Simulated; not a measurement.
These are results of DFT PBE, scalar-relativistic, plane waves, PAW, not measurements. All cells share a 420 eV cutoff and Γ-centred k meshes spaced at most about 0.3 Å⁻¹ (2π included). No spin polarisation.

Temperature and zero-point effects are left out.

Two forms of ScAl₃As₄ were relaxed alike.

A.

```
CELL_PARAMETERS angstrom
-2.91762 2.91762 5.83520
2.91762 -2.91762 5.83520
2.91762 2.91762 -5.83520
ATOMIC_POSITIONS crystal
Sc 0.00000 0.00000 0.00000
Al 0.25000 0.75000 0.50000
Al 0.75000 0.25000 0.50000
Al 0.50000 0.50000 0.00000
As 0.39073 0.86827 0.00000
As 0.86827 0.39073 0.00000
As 0.13173 0.13173 0.52245
As 0.60927 0.60927 0.47755
```

B.

```
CELL_PARAMETERS angstrom
8.26717 0.00000 0.00000
0.00000 7.18361 0.00000
0.00000 0.00000 6.68679
ATOMIC_POSITIONS crystal
Sc 0.00000 0.83757 0.99432
Sc 0.50000 0.16243 0.49432
Al 0.00000 0.17420 0.50196
Al 0.24821 0.66383 0.50126
Al 0.75179 0.66383 0.50126
Al 0.50000 0.82580 0.00196
Al 0.25179 0.33617 0.00126
Al 0.74821 0.33617 0.00126
As 0.00000 0.84002 0.39299
As 0.00000 0.18807 0.87288
As 0.73939 0.65918 0.87267
As 0.26061 0.65918 0.87267
As 0.50000 0.15998 0.89299
As 0.50000 0.81193 0.37288
As 0.76061 0.34082 0.37267
As 0.23939 0.34082 0.37267
```

Problem. Which is lower in energy, and by how much?

Solution. B is lower, by 7 meV/atom. A has Sc and Al ordered on zinc blende sites, space group I-42m (No. 121), 24.8 Å³/atom and a gap of 1.61 eV on its mesh; B has Sc and Al ordered on wurtzite sites, space group Pmn2_1 (No. 31), 24.8 Å³/atom and a gap of 1.52 eV. In A, around Sc lie 4 As at 2.63 Å; Al on a site of symmetry -4 has 4 As at 2.50 Å; around As lie 3 Al at 2.48–2.50 Å and 1 Sc at 2.63 Å; 1 more site not described. In B, Sc is surrounded by 4 As at 2.64–2.67 Å; Al on a site of symmetry m is surrounded by 4 As at 2.47–2.51 Å; As on a site of symmetry m has 3 Al at 2.51–2.52 Å and 1 Sc at 2.67 Å; 3 more sites not described. Both come from invented guesses. The lowest form computed isn't among them: it has space group P3m1 (No. 156), 23.3 Å³/atom and lies 39 meV/atom below the best shown.

Kohn–Sham gaps at this level usually fall short of measured ones. Cells relaxed within their symmetry can be saddle points. Some structure types and database cells were kept out of the candidates from the start, so a known form may be missing.
